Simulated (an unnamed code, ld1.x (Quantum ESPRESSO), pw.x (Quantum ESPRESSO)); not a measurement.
# Equation-of-state test of one RRKJ potential (B (Z = 5))

| Property | Result |
| --- | --- |
| Element | B |
| Generator | ld1.x (Quantum ESPRESSO) 7.5 |
| Type | norm-conserving RRKJ (Kleinman–Bylander form) |
| Functional | PBEsol |
| Relativity | scalar-relativistic |
| Frozen core | [He] |
| Valence charge | 3 |
| Reference configuration | 2s2 2p1 |
| Partial waves | 2s (bound): rc 1.55 bohr; 2p (bound): rc 3.50 bohr; 3d channel at -0.15 Ry: rc 3.15 bohr |
| Local potential | all-electron potential smoothed inside 1.80 bohr (lloc = -1) |
| Core correction | none |

Crystal test: sc B in pw.x 7.5, no spin, 17³ k-points, Fermi–Dirac smearing 0.01 Ry, cutoffs 50/200 Ry. The reference is all-electron LAPW (unnamed code) with the same functional, mesh and smearing; V0 and B0 come from Birch–Murnaghan fits to the pressures at five volumes. Errors are pseudo minus all-electron; Δ is the rms difference of the E(V) curves that follow from these fits, minima aligned, over ±6 % about the mean V0. Mesh and smearing are coarse, so the numbers serve the comparison and aren't converged zero-temperature values; the lattice is a test structure that the element need not adopt.

All-electron: a0 = 1.878 Å (V0 = 6.62 Å³/atom), B0 = 241.4 GPa.

Question: How far does the potential miss the all-electron equation of state?

Answer: mean pressure error (GPa): -97.16. The pressure does not cross zero within the volumes sampled, so no fit is given. The largest radius (3.50 bohr) exceeds half the bond length (1.78 bohr), so the spheres overlap, which is one possible source of error among others. This is a poor potential for the solid. The pseudo pressure rises with volume over the whole range, a mechanical instability. Atomic configuration tests: 1 of 7 tests not solved or not reliable.

| V (Å³/atom) | P all-electron (GPa) | P pseudo (GPa) |
| --- | --- | --- |
| 6.318 | 12.42 | -100.85 |
| 6.485 | 5.34 | -99.27 |
| 6.651 | -0.97 | -97.54 |
| 6.817 | -6.59 | -95.71 |
| 6.984 | -11.59 | -93.82 |

Question: At the middle volume, how do free energy and pressure move when the wave cutoff is lowered (ecutrho kept at four times it)?

Answer:

```csv
cutoff (Ry),shift of F (meV/atom),shift of P (GPa)
22,+165.9,-10.89
30,+35.5,-3.76
40,+2.4,-0.51
```

Input at the middle volume:

```
&control
  calculation='scf', prefix='x', pseudo_dir='./', outdir='./tmp', tstress=.true., disk_io='low'
/
&system
  ibrav=0, nat=1, ntyp=1, ecutwfc=50, ecutrho=200, nbnd=8,
  occupations='smearing', smearing='fd', degauss=0.01
/
&electrons
  conv_thr=1e-09, mixing_beta=0.4, electron_maxstep=70
/
ATOMIC_SPECIES
B 1.0 B.UPF
CELL_PARAMETERS angstrom
  1.88059661 0.00000000 0.00000000
  0.00000000 1.88059661 0.00000000
  0.00000000 0.00000000 1.88059661
ATOMIC_POSITIONS crystal
B 0.0000 0.0000 0.0000
K_POINTS automatic
17 17 17 0 0 0
```

```bash
pw.x < B.scf.in > B.scf.out
```

Lines of the output:

```
Message from routine setup:
     using ibrav=0 with symmetry is DISCOURAGED, use correct ibrav instead
     lattice parameter (alat)  =       3.5538  a.u.
     unit-cell volume          =      44.8832 (a.u.)^3
     number of electrons       =         3.00
     number of Kohn-Sham states=            8
     kinetic-energy cutoff     =      50.0000  Ry
     charge density cutoff     =     200.0000  Ry
     scf convergence threshold =      1.0E-09
     Exchange-correlation= PBESOL
     number of k points=   165  Fermi-Dirac smearing, width (Ry)=  0.0100
     iteration #  1     ecut=    50.00 Ry     beta= 0.40
     total energy              =      -5.61553602 Ry
     estimated scf accuracy    <       0.00453439 Ry
     iteration #  2     ecut=    50.00 Ry     beta= 0.40
     total energy              =      -5.61600593 Ry
     estimated scf accuracy    <       0.00165418 Ry
     iteration #  3     ecut=    50.00 Ry     beta= 0.40
     total energy              =      -5.61601889 Ry
     estimated scf accuracy    <       0.00000028 Ry
     iteration #  4     ecut=    50.00 Ry     beta= 0.40
     total energy              =      -5.61601900 Ry
     estimated scf accuracy    <       0.00000007 Ry
     iteration #  5     ecut=    50.00 Ry     beta= 0.40
     the Fermi energy is     9.7037 ev
!    total energy              =      -5.61601901 Ry
     estimated scf accuracy    <          5.9E-10 Ry
     smearing contrib. (-TS)   =      -0.00152274 Ry
     The total energy is F=E-TS. E is the sum of the following terms:
     one-electron contribution =       3.66127940 Ry
     hartree contribution      =       0.04857767 Ry
     xc contribution           =      -2.13892159 Ry
     ewald contribution        =      -7.18543175 Ry
     convergence has been achieved in   5 iterations
          total   stress  (Ry/bohr**3)                   (kbar)     P=     -975.36
```

The run at the middle volume (165 k-points, 5 iterations) took about 2 s on one core of a shared host (Intel(R) Xeon(R) Platinum 8488C, 192 threads, 744 GiB, load 21).
